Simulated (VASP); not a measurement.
The system is Ga2PN.

```
Ga N P
1.0
     0.00000   -2.48966   -2.48966
    -2.48966    0.00000   -2.48966
     2.48966    2.48966   -4.97931
Ga N P
2 1 1
Cartesian
  0.0000 0.0000 -4.9793
  0.0000 0.0000 0.0000
  -1.2448 -1.2448 -6.2241
  1.2448 1.2448 -6.2241
```

The cell comes from a database or a generator and needn't be the stable form of this composition.

```yaml
Program: VASP 6.6.1
Task: relaxation of cell and atoms
Functional: r2SCAN
Potentials_or_basis: VASP PAW PBE potentials, release 64 (Ga_d, N, P)
Cutoff: 600 eV
k_mesh: 8 × 8 × 8
Occupations: gaussian, width 0.02 eV
Spin: no spin polarisation
```

At the start: pressure 6.1 GPa; volume 15.43 Å³/atom.

Task: How do energy, volume and symmetry change on relaxing?

Result: Over 17 steps the energy falls by 196.0 meV/atom and the volume is 15.65 Å³/atom (+1.4 %); space group R3m (No. 160, to 0.05 Å).

Step by step:
| step | energy change (eV) | largest force (eV/Å) | pressure (GPa) | volume (Å³) |
| --- | --- | --- | --- | --- |
| 1 | 0.0000 | 4.0187 | 6.06 | 61.73 |
| 2 | -0.6637 | 0.4211 | -6.73 | 67.09 |
| 3 | -0.6797 | 0.9329 | -5.56 | 66.31 |
| 4 | -0.7491 | 0.7665 | 2.15 | 61.86 |
| 5 | -0.7687 | 0.3234 | -0.49 | 63.19 |
| 6 | -0.7821 | 0.1871 | 0.20 | 62.56 |
| 7 | -0.7824 | 0.1686 | 0.32 | 62.48 |
| 8 | -0.7839 | 0.0655 | -0.10 | 62.64 |
| 9 | -0.7840 | 0.0457 | -0.02 | 62.61 |
| 10 | -0.7840 | 0.0435 | -0.02 | 62.62 |
| 11 | -0.7841 | 0.0112 | -0.01 | 62.61 |
| 12 | -0.7841 | 0.0058 | 0.02 | 62.60 |
| 13 | -0.7841 | 0.0067 | 0.01 | 62.60 |
| 14 | -0.7841 | 0.0079 | 0.02 | 62.60 |
| 15 | -0.7841 | 0.0059 | 0.00 | 62.60 |
| 16 | -0.7841 | 0.0058 | 0.00 | 62.60 |
| 17 | -0.7841 | 0.0032 | -0.02 | 62.61 |

Final structure:
```yaml
crystal:
  lattice:
    - [0.00000, -2.49229, -2.49229]
    - [-2.49229, 0.00000, -2.49229]
    - [2.52899, 2.52899, -5.02128]
  atoms:
    - { symbol: Ga, position: [0.51027, 0.51027, 0.46918] }
    - { symbol: Ga, position: [0.98784, 0.98784, 0.03647] }
    - { symbol: N, position: [0.87568, 0.87568, 0.37295] }
    - { symbol: P, position: [0.37620, 0.37620, 0.87139] }
```

Caveat: the PAW data sets were made with another functional, which shifts forces and pressure a little.

Timing: the r2SCAN cell relaxation behind this (4 atoms in its input) needed 28 min on one MPI rank of Intel Xeon 6975P-C (Granite Rapids). Command: `mpirun -np 1 vasp_std > vasp.out`. The host was shared with other jobs.
